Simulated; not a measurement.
## fluorite-structured ZrO2

Level of theory: DFT, PBEsol, scalar-relativistic, no spin polarisation; plane waves to 420 eV with PAW datasets, Γ-centred 10×10×10 mesh, 0.05 eV Gaussian smearing; PAW files: the program's generated set soft_2.

```
CELL_PARAMETERS angstrom
0.00000 2.53202 2.53202
2.53202 0.00000 2.53202
2.53202 2.53202 0.00000
ATOMIC_POSITIONS crystal
Zr 0.00000 0.00000 0.00000
O 0.25000 0.25000 0.25000
O 0.75000 0.75000 0.75000
```

The start was a prototype's sites filled with these elements; the Crystallography Open Database holds the compound in this structure.

The cell is relaxed to zero pressure at this level.

The cell has space group Fm-3m (read at 0.01 Å). In it the stress is 0.00, 0.00, 0.00, 0.00, 0.00, 0.00 GPa and the largest force component 0.000 eV/Å. Each change below starts from this cell, without further relaxation. Stress is in GPa, positive in compression, in the order xx, yy, zz, yz, xz, xy; energies are counted from the cell above.

Problem. One atom was moved along a Cartesian axis, and these forces appeared. Which atom, and about how far?
| atom | Fx (eV/Å) | Fy | Fz |
| --- | --- | --- | --- |
| Zr1 | 0.000 | -0.270 | 0.000 |
| O2 | 0.000 | 0.135 | 0.000 |
| O3 | 0.000 | 0.135 | 0.000 |

Solution. Atom 1 (Zr) is moved by 0.05 Å along y; the energy changes by 6.7 meV per cell.

Problem. What stress follows from an engineering strain of 2 % in xx, atoms carried along?

Solution. -10.54, -1.96, -1.96, 0.00, 0.00, 0.00 GPa; the energy changes by 21.7 meV per cell. The gap on the mesh goes from 3.33 eV to 3.10 eV.
The change of the stress over the strain gives a clamped-atom stiffness of about 527 GPa for this component, a secant value that lies under the elastic constant in tension and over it in compression, by several per cent for each per cent of strain.
In a harmonic crystal the energy would rise by V(½Cε² − σ₀ε), with σ₀ the stress of the unstrained cell, = 21.3 meV, which matches.

Kohn–Sham gaps of semilocal functionals lie under measured ones, often by a third or more.

The cubic cell resists axial strain strongly: a 2 % extension draws -10.54 GPa along the strained axis but only -1.96 GPa across it. Central forces along the Zr–O bonds alone, which follow the body diagonals, would load the three axes equally. The excess probably reflects O–O repulsion along the cube edges and the angular stiffness of Zr 4d–O 2p bonding. Under this strain symmetry still fixes the atoms on their sites, so letting them relax would not soften the response, as it can under shear. The narrower gap is consistent with weaker p–d interaction and a strain splitting of the Zr 4d states.

The restoring force on Zr shows that the cell is stable against the polar motion of the cation against both oxygens. It doesn't establish that the cubic phase is dynamically stable: the known instability towards tetragonal zirconia moves neighbouring oxygen columns in opposite directions, a zone-boundary pattern that this primitive cell cannot hold.

Run times: 3 timed runs behind this (PBEsol single point; inputs of 3 atoms) took 1.4 to 2.1 s of wall time each, on 4 threads (processor not recorded). The program was a development build.
